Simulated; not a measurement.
# Equation of state of titanium, hcp

Computed with DFT, LDA (PW92), plane waves (420 eV) with PAW, scalar-relativistic. The PAW files were generated under PBE, with cores re-solved for the functional.

The cell is scaled uniformly from the relaxed one, with fractional coordinates and shape fixed. Energies are extrapolated to zero smearing, pressures are those at the given smearing. Magnetic state: non-magnetic.

| V (Å³/atom) | E − E₀ (meV/atom) | P (GPa) |
| --- | --- | --- |
| 14.180 | 109.3 | 20.05 |
| 14.824 | 45.1 | 12.11 |
| 15.469 | 10.3 | 5.46 |
| 16.113 | 0.0 | -0.09 |
| 16.758 | 10.1 | -4.72 |
| 17.402 | 37.3 | -8.58 |
| 18.047 | 78.7 | -11.80 |

Fit a third-order Birch-Murnaghan equation.

V₀ = 16.10 Å³/atom, B₀ = 127 GPa, B₀′ = 3.5.

Cost: 7 timed runs behind this (inputs of 2 atoms) needed 5.8 to 7.5 s of wall time each (median 6.7 s), on 4 threads (processor not recorded). The program was a development build.
